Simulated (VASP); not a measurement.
Te2Pd:

```
Pd Te
1.0
     0.00000    3.33749    3.33749
     3.33749    0.00000    3.33749
     3.33749    3.33749    0.00000
Pd Te
1 2
Direct
  0.00000 0.00000 0.00000
  0.25000 0.25000 0.25000
  0.75000 0.75000 0.75000
```

Measurements of this composition are mostly on another form, of space group No. 164.

Base run:

```yaml
Program: VASP 6.6.1
Functional: PBEsol
Potentials_or_basis: VASP PAW PBE potentials, release 64 (Pd, Te)
Cutoff: 520 eV
k_mesh: 5 × 5 × 5
Occupations: gaussian, width 0.05 eV
Spin: collinear spin, ferromagnetic start
Starting_moments: "[0.5, 0.0, 0.0] μB"
Hubbard_terms: Pd d U = 2 eV
```

Its results: band gap on the k mesh none (metal or under the smearing width); pressure -1.5 GPa; net moment 0.00 μB per cell.

Problem. The run is repeated on the same cell with these changes: hubbard terms from Pd d U = 2 eV to Pd d U = 7 eV. What comes out?

Solution. Band gap on the k mesh none (metal or under the smearing width); pressure -4.8 GPa; net moment 0.00 μB per cell.

Caveats: the PAW data sets were made with another functional, which shifts forces and pressure a little; the U is typed as a test and isn't derived for this compound.

Timing: of two timed runs behind this (PBEsol+U single point; inputs of 3 atoms), the shorter took 19 s of wall time and the longer 22 s, on one MPI rank of Intel Xeon Platinum 8559C (Emerald Rapids). Launch command: `mpirun -np 1 vasp_std > vasp.out`. The hosts were shared with other jobs.
